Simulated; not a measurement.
All numbers below come from an electronic-structure code, DFT PBE, scalar-relativistic, plane waves, PAW. All cells share a 420 eV cutoff and Γ-centred k meshes spaced at most about 0.3 Å⁻¹ (about 0.25 or finer for metals, 2π included). No spin polarisation.

Each guess is relaxed in cell and atoms at zero pressure, on a coarse mesh first where it starts far from rest and then on a converged one. The steps can't lower the symmetry of the start, but it can rise. Energies are static (0 K, no zero-point motion).

Two unrelaxed guesses for Be3F2:

Guess 1.

```
CELL_PARAMETERS angstrom
1.39764 0.80693 6.87954
-1.39764 0.80693 6.87954
0.00000 -1.61386 6.87954
ATOMIC_POSITIONS crystal
Be 0.78255 0.78255 0.78255
Be 0.21745 0.21745 0.21745
Be 0.00000 0.00000 0.00000
F 0.60420 0.60420 0.60420
F 0.39580 0.39580 0.39580
```

Guess 2.

```
CELL_PARAMETERS angstrom
3.93032 0.00000 0.00000
-1.96516 3.40376 0.00000
0.00000 0.00000 3.86232
ATOMIC_POSITIONS crystal
Be 0.50000 0.00000 0.00000
Be 0.00000 0.50000 0.00000
Be 0.50000 0.50000 0.00000
F 0.00000 0.00000 0.29426
F 0.00000 0.00000 0.70574
```

Question: Do they relax into the same structure? If not, which is lower?

Answer: No. Guess 1 ends lower, by 0.76 eV/atom. Guess 1: R-3m at 9.3 Å³/atom → R-3m at 13.0 Å³/atom; Guess 2: P6/mmm at 10.3 Å³/atom → P6/mmm at 17.6 Å³/atom. Counting F atoms around Be (those within 1.25 times the shortest such distance or 1.15 times the sum of covalent radii; a plus sign parts nearer from farther groups; the shortest distance is added where it is long for a bond; a slash parts the counts of unlike sites), the end of guess 1 has Be 3/6+6 from 4.5 Å and the end of guess 2 has Be 4 from 2.3 Å. End of guess 1. Conventional cell: a = 2.479 Å, c = 36.762 Å. Around Be on a site of symmetry 3m lie 3 F at 1.69 Å; Be on a site of symmetry -3m is surrounded by 6 Be at 2.48 Å; around F lie 3 Be at 1.69 Å. End of guess 2. Conventional cell: a = 4.047 Å, c = 6.193 Å. Be has 4 Be at 2.02 Å and 4 F at 2.33 Å; around F lie 1 F at 2.30 Å and 6 Be at 2.33 Å (long contacts).

Ends held by symmetry can be saddle points. Neither end is the lowest form computed: that has space group P-3m1 (No. 164) and lies 160 meV/atom below the better end. No dispersion correction is applied, so the spacing and binding between layers, chains or molecules are poorly described (R-3m, P6/mmm), and this can change margins and order among such cells. Some structure types and database cells were kept out of the candidates from the start, so a known form may be missing.
